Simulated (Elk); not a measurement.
Fractional nuclear charges stand for the mean of neighbouring elements (the virtual-crystal approximation); no such atom exists.

Elk 11.2.3 (with local patches), all-electron APW+lo, PBE, scalar-relativistic bands, R·Kmax = 7.5, lmax = 8, energies extrapolated to zero smearing, Fermi–Dirac smearing of 0.054 eV, spheres of 1.90 bohr, meshes bcc 22×22×22, fcc 21×21×21, hcp 20×20×11; all structures at 7.35 Å³/atom, hcp at c/a = 1.62. For eight real non-magnetic metals such differences agreed with a second LAPW code within 2 meV/atom on the same meshes, but the meshes themselves leave up to 10 meV/atom. N(EF) comes from the interpolated density of states. The volume was set, not relaxed.

```csv
structure,"E − E(bcc, no spin) (meV/atom)","N(EF), interpolated DOS (states/eV/atom)"
bcc,0.0,0.32
fcc,-226.6,0.30
hcp,-157.5,0.40
```

(1) Which nuclear charge gives this table?

Results:

(1) Z = 4.40, between Be and B. Neighbours weren't tried against these numbers.

Time and hardware: 3 timed runs behind this needed 15 to 39 s of wall time each, on one thread of Intel Xeon Platinum 8259CL (Skylake/Cascade Lake). Launch command: `OMP_NUM_THREADS=1 elk`. The hosts were shared, so the times are rough.
